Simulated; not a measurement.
Theory: DFT PBE, scalar-relativistic, plane waves, PAW. Cutoff 420 eV, Γ-centred meshes of about 0.25 Å⁻¹ or finer for metals and 0.3 Å⁻¹ for insulators (2π included), Gaussian smearing. No spin polarisation.

A search for Hf2ZrC3 relaxed 29 candidates briefly (structure types from databases with the species swapped, cells proposed by chemical analogy and random cells on Wyckoff sites, of up to 12 atoms) and refined the best few, then tested the leader with random kicks and phonons.

The zero of energy is the elements' standard structures at the same level; no fitted shifts are applied.

Question: Which structure came out lowest?

Answer: Space group P-3m1 (No. 164), trigonal, a = 3.302 Å, c = 8.092 Å. Zr is surrounded by 6 C at 2.35 Å, 6 Zr at 3.30 Å and 6 Hf at 3.31 Å; Hf is surrounded by 6 C at 2.33 Å, 9 Hf at 3.29–3.30 Å and 3 Zr at 3.31 Å; C on a site of symmetry 3m is surrounded by 3 Hf at 2.33 Å and 3 Zr at 2.35 Å; C on a site of symmetry -3m is surrounded by 6 Hf at 2.33 Å. It came from a cell proposed by chemical analogy (P-3m1). The next of the refined candidates, in P-3m1 (No. 164), is level with it within the noise. Its energy over the elements is −0.90 eV/atom, and it has no gap on the mesh. Its phonons show no imaginary mode on the q points computed. With its atoms moved at random it came back.

```cif
data_structure
_symmetry_space_group_name_H-M 'P-3m1'
_symmetry_Int_Tables_number 164
_cell_length_a 3.3022
_cell_length_b 3.3022
_cell_length_c 8.0919
_cell_angle_alpha 90.000
_cell_angle_beta 90.000
_cell_angle_gamma 120.000
_cell_volume 76.42
loop_
_atom_site_label
_atom_site_type_symbol
_atom_site_symmetry_multiplicity
_atom_site_Wyckoff_symbol
_atom_site_fract_x
_atom_site_fract_y
_atom_site_fract_z
_atom_site_occupancy
Zr1 Zr 1 a 0.00000 0.00000 0.00000 1
Hf1 Hf 2 d 0.66667 0.33333 0.66566 1
C1 C 2 d 0.33333 0.66667 0.83059 1
C2 C 1 b 0.00000 0.00000 0.50000 1
```

It is the lowest that this search found, not a proven ground state; larger cells weren't tried, and a mixture of other phases may lie lower. These runs have no spin–orbit coupling, which can matter for Hf. The reference form of C is held partly by dispersion forces, which this level lacks. The runs of the search kept here took about 190 CPU minutes on Arm Neoverse V1, a shared host. Some types were kept out of the candidates beforehand, so the set may lack a known form.
